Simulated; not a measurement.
Level of theory: DFT PBE, scalar-relativistic, plane waves, PAW. All cells share a 420 eV cutoff and Γ-centred k meshes spaced at most about 0.3 Å⁻¹ (about 0.25 or finer for metals, 2π included). No spin polarisation.

Temperature and zero-point effects are left out.

Question: Which of these relaxed structures of Cs3SiPt is the lowest in energy?
A. Space group P4mm (No. 99), tetragonal, a = 6.444 Å, c = 7.502 Å. Cs on a site of symmetry 4mm has 2 Si at 3.74–3.76 Å and 4 Cs at 4.50 Å; Cs on a site of symmetry 2mm has 2 Si at 3.28 Å, 2 Pt at 3.57 Å and 6 Cs at 4.50–4.56 Å; around Si lie 4 Cs at 3.28 Å and 2 Cs at 3.74–3.76 Å; around Pt lie 4 Cs at 3.57 Å.
B. Space group Pm-3m (No. 221), cubic, a = 6.603 Å. Cs is surrounded by 2 Si at 3.30 Å, 4 Pt at 4.67 Å and 8 Cs at 4.67 Å; around Si lie 6 Cs at 3.30 Å; around Pt lie 12 Cs at 4.67 Å.

Answer: A. The other, B, lies 85 meV/atom higher. Forms: A P4mm; B antiperovskite type, Pm-3m. Counting Cs or Pt atoms around Si (for each partner element, those within 1.25 times its shortest distance or 1.15 times the sum of covalent radii, where it is the nearest in units of that sum or under 1.3; a plus sign parts groups by distance over the sum of covalent radii): A has Si 4+2; B has Si 6. Both come from invented guesses. The lowest form computed isn't among them: it has space group P6/mmm (No. 191), 47.8 Å³/atom and lies 0.66 eV/atom below the best shown. Even the lowest of the cells shown lies +0.68 eV/atom against the elements.

Spin–orbit coupling, which can matter for Pt, is left out. Cells relaxed within their symmetry can be saddle points. Some types were kept out of the candidates beforehand, so the set may lack a known form.
